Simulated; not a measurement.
A crystal relaxed with r2SCAN in a PAW code has space group P3m1 (No. 156) and a = 3.120 Å, c = 7.644 Å.

```csv
atom,site,x,y,z
Al,1a,0.0000,0.0000,0.9974
Al,1c,0.6667,0.3333,0.6688
Ga,1b,0.3333,0.6667,0.3338
Xx,1c,0.6667,0.3333,0.9167
Xx,1b,0.3333,0.6667,0.5897
Xx,1a,0.0000,0.0000,0.2437
```

With r2SCAN the gap is 3.54 eV and direct, at Γ. HSE06 gives an indirect gap of 4.25 eV, from Γ to M; the least direct gap is 4.32 eV at Γ. Meshes: r2SCAN 12×12×4, HSE06 6×6×2. r2SCAN's ε∞ is 4.6 along all three axes, to this precision.

Task: Which element is Xx?
A. Bi
B. Sb
C. N
D. P

Result: C. Xx is N: an ordered 6-atom cell of Al2GaN3 on the zincblende lattice (P3m1). Around Al lie 4 N at 1.88–1.90 Å; around Al lie 4 N at 1.89–1.90 Å; around Ga lie 4 N at 1.93–1.96 Å; around N lie 4 Al at 1.89–1.90 Å; around N lie 3 Al at 1.90 Å and 1 Ga at 1.96 Å; around N lie 1 Al at 1.88 Å and 3 Ga at 1.93 Å.

No spin polarisation and no zero-point or thermal motion; the cell was built from a prototype and may be hypothetical.

Spin-orbit coupling is left out.

The meshes of the hybrids are coarse, so their gaps aren't converged to the digits shown.

Timing: 7 timed runs behind this (inputs of 6 atoms) took 5.7 s to 2.2 min of wall time each (median 35 s), on 4 threads of Arm Neoverse V1. Of these: r2SCAN single point, 7.8 s; r2SCAN relaxation, 31 s; HSE06 single point, 40 s. This isn't a like-for-like benchmark. The hosts were shared with other jobs. The program was a development build.
